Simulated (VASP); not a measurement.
The system is C.

```
CELL_PARAMETERS angstrom
0.00000 1.54296 1.54296
1.54296 0.00000 1.54296
1.54296 1.54296 0.00000
ATOMIC_POSITIONS crystal
C 0.00000 0.00000 0.00000
```

This isn't the form of C at room conditions, which is graphite.

Base run:

* Program: VASP 6.6.1
* Functional: PBEsol
* Potentials or basis: VASP PAW PBE potentials, release 64 (C)
* Cutoff: 520 eV
* k mesh: 16 × 16 × 16
* Occupations: fermi-dirac, width 0.03 eV
* Spin: no spin polarisation

Its results: band gap on the k mesh none (metal or under the smearing width); pressure -6.9 GPa.

Problem. The run is repeated on the same cell with these changes: functional from PBEsol to PBE; further incar settings from ALGO = Normal; EDIFF = 1e-08; NBANDS = 8 to ALGO = Normal; EDIFF = 1e-06; NBANDS = 8. What comes out?

Solution. Band gap on the k mesh none (metal or under the smearing width); pressure 0.1 GPa.

Caveats: the PAW data sets were made with another functional, which shifts forces and pressure a little (some runs).

Cost: of two timed runs behind this, the shorter needed 4.1 s of wall time and the longer 4.6 s, on one MPI rank of Intel Xeon Platinum 8488C (Sapphire Rapids). Of these: PBE single point, 4.6 s. Launch command: `mpirun -np 1 vasp_std > vasp.out`. The hosts were shared with other jobs.
